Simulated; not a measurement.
Level of theory: DFT PBE, scalar-relativistic, plane waves, PAW. All cells share a 420 eV cutoff and Γ-centred k meshes spaced about 0.3 Å⁻¹ or finer (0.25 for metals, 2π included). No spin polarisation.

These are static total energies at zero pressure.

Two relaxed structures of Si3Cl2:

A.

Space group P-42_1m (No. 113). a = 5.953 Å, b = 5.953 Å, c = 5.573 Å, α = 90.00°, β = 90.00°, γ = 90.00°
```tsv
atom	site	symmetry	x	y	z
Si	2a	-4..	0.5000	0.5000	0.0000
Si	4e	..m	0.1467	0.6467	0.8157
Cl	4e	..m	0.1879	0.6879	0.4391
```

B.

Space group P2_1/m (No. 11). a = 8.245 Å, b = 3.740 Å, c = 10.067 Å, α = 90.00°, β = 111.56°, γ = 90.00°
```csv
atom,site,symmetry,x,y,z
Si,2e,m,0.9079,0.7500,0.7841
Si,2e,m,0.0689,0.7500,0.3747
Si,2e,m,0.8364,0.7500,0.4615
Cl,2e,m,0.5763,0.7500,0.3272
Cl,2e,m,0.1665,0.7500,0.9387
```

Task: Which form is favoured at zero pressure, and by what margin per atom?

Result: A is lower, by 31 meV/atom. A has space group P-42_1m (No. 113), 19.7 Å³/atom and a gap of 0.36 eV on its mesh; B has space group P2_1/m (No. 11), 28.9 Å³/atom and no gap. Counting Cl atoms around Si (those within 1.25 times the shortest such distance or 1.15 times the sum of covalent radii; a plus sign parts nearer from farther groups; the shortest distance is added where it is long for a bond; a slash parts the counts of unlike sites), A has Si 1/4+4 from 3.3 Å and B has Si 1/5+1 from 3.6 Å. A holds Si–Si nets (shortest 2.47 Å); B holds Si–Si chains (shortest 2.38 Å). Both come from trial cells of a structure search.

No dispersion correction is applied, so the spacing and binding between layers, chains or molecules are poorly described (P-42_1m, P2_1/m), and this can change margins and order among such cells. Kohn–Sham gaps at this level usually fall short of measured ones. The zero gap of P2_1/m may come from the functional, which often closes small gaps, or the cell may be a true semimetal. Small gaps are read on the mesh alone, and bands can cross between its points. With atoms moved at random, A and B came back.

Wall times, where recorded: PBE cell relaxation (2 runs, 10 atoms), 45 s to 2 min each on one thread; PBE phonon run, 2.2 min on 3 threads. They ran on AMD EPYC 9R45 (Zen 5). Launch command of the longest: `dft run input.yaml --threads 3 --pin off --max-ram 7680MiB --backend cpu --events-out ev --progress --plain --runs-dir out`. Each time covers all that its run computed. The hosts were shared with other jobs. The program was a development build.
